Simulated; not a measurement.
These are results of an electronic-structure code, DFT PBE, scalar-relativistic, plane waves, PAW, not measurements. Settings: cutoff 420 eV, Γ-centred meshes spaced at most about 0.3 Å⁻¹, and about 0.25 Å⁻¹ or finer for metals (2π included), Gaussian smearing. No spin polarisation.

All energies are static (0 K, no zero-point motion).

Question: Which of these relaxed structures of B2SbP3 is the lowest in energy?
1.

Space group P-3m1 (No. 164). a = 3.160 Å, b = 3.160 Å, c = 10.071 Å, α = 90.00°, β = 90.00°, γ = 120.00°
```json
{"atom": "B", "site": "2d", "symmetry": "3m.", "x": "0.3333", "y": "0.6667", "z": "0.6547"}
{"atom": "Sb", "site": "1a", "symmetry": "-3m.", "x": "0.0000", "y": "0.0000", "z": "0.0000"}
{"atom": "P", "site": "1b", "symmetry": "-3m.", "x": "0.0000", "y": "0.0000", "z": "0.5000"}
{"atom": "P", "site": "2d", "symmetry": "3m.", "x": "0.3333", "y": "0.6667", "z": "0.2666"}
```

2.

Space group P4/mmm (No. 123). a = 4.091 Å, b = 4.091 Å, c = 5.446 Å, α = 90.00°, β = 90.00°, γ = 90.00°
| atom | site | symmetry | x | y | z |
| --- | --- | --- | --- | --- | --- |
| B | 2f | mmm. | 0.0000 | 0.5000 | 0.0000 |
| Sb | 1b | 4/mmm | 0.0000 | 0.0000 | 0.5000 |
| P | 1c | 4/mmm | 0.5000 | 0.5000 | 0.0000 |
| P | 1a | 4/mmm | 0.0000 | 0.0000 | 0.0000 |
| P | 1d | 4/mmm | 0.5000 | 0.5000 | 0.5000 |

3.

Space group P6mm (No. 183). a = 4.366 Å, b = 4.366 Å, c = 5.584 Å, α = 90.00°, β = 90.00°, γ = 120.00°
```json
{"atom": "B", "site": "2b", "symmetry": "3m.", "x": "0.3333", "y": "0.6667", "z": "0.5809"}
{"atom": "Sb", "site": "1a", "symmetry": "6mm", "x": "0.0000", "y": "0.0000", "z": "0.4631"}
{"atom": "P", "site": "2b", "symmetry": "3m.", "x": "0.3333", "y": "0.6667", "z": "0.9310"}
{"atom": "P", "site": "1a", "symmetry": "6mm", "x": "0.0000", "y": "0.0000", "z": "0.9827"}
```

4.

Space group P6/mmm (No. 191). a = 5.629 Å, b = 5.629 Å, c = 2.952 Å, α = 90.00°, β = 90.00°, γ = 120.00°
| atom | site | symmetry | x | y | z |
| --- | --- | --- | --- | --- | --- |
| B | 2c | -6m2 | 0.6667 | 0.3333 | 0.0000 |
| Sb | 1a | 6/mmm | 0.0000 | 0.0000 | 0.0000 |
| P | 3g | mmm | 0.5000 | 0.0000 | 0.5000 |

Answer: 1. The next of these, cell 2, lies 255 meV/atom higher. Cell 4 holds Sb–Sb chains (shortest 2.95 Å) (bonds between like non-metal atoms; other contacts aren't counted). All come from invented guesses. Even the lowest of the cells shown lies +0.41 eV/atom against the elements.

Spin–orbit coupling, which can matter for Sb, is left out. Cells relaxed within their symmetry can be saddle points. Some candidate types were left out of the draw beforehand, so a known form may be missing.
